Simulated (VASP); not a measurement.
Crystal: RuN.

```
Ru N
1.0
     0.00000    2.44744    2.44744
     2.44744    0.00000    2.44744
     2.44744    2.44744    0.00000
Ru N
1 1
Cartesian
  0.0000 0.0000 0.0000
  1.2237 1.2237 1.2237
```

The cell comes from a database or a generator and needn't be the stable form of this composition.

Base run:

```yaml
Program: VASP 6.6.1
Functional: LDA
Potentials_or_basis: VASP PAW LDA potentials, release 64 (Ru_pv, N)
Cutoff: 520 eV
k_mesh: 7 × 7 × 7
Occupations: gaussian, width 0.05 eV
Spin: collinear spin, ferromagnetic start
Starting_moments: "[1.0, 0.0] μB"
Hubbard_terms: Ru d U = 7 eV
```

Its results: pressure -40.2 GPa.

Question: The run is repeated on the same cell with these changes: further incar settings from ALGO = Normal; EDIFF = 1e-06; NBANDS = 20 to ALGO = Normal; EDIFF = 1e-07; fixed moment from none to 3 μB. What comes out?

Answer: Pressure -16.3 GPa; site moments Ru +2.98; N -0.02 μB.

Caveats: the pressure on the cell as given is tens of GPa (some runs); the moment is held away from its start (some runs); the total moment is fixed, so each spin has its own Fermi level (some runs).

Run times: two timed runs behind this (LDA+U single point; inputs of 2 atoms) took 21 s of wall time each, on one MPI rank of Intel Xeon Platinum 8488C (Sapphire Rapids). Launch command: `mpirun -np 1 vasp_std > vasp.out`. The hosts were shared with other jobs, which can slow a run.
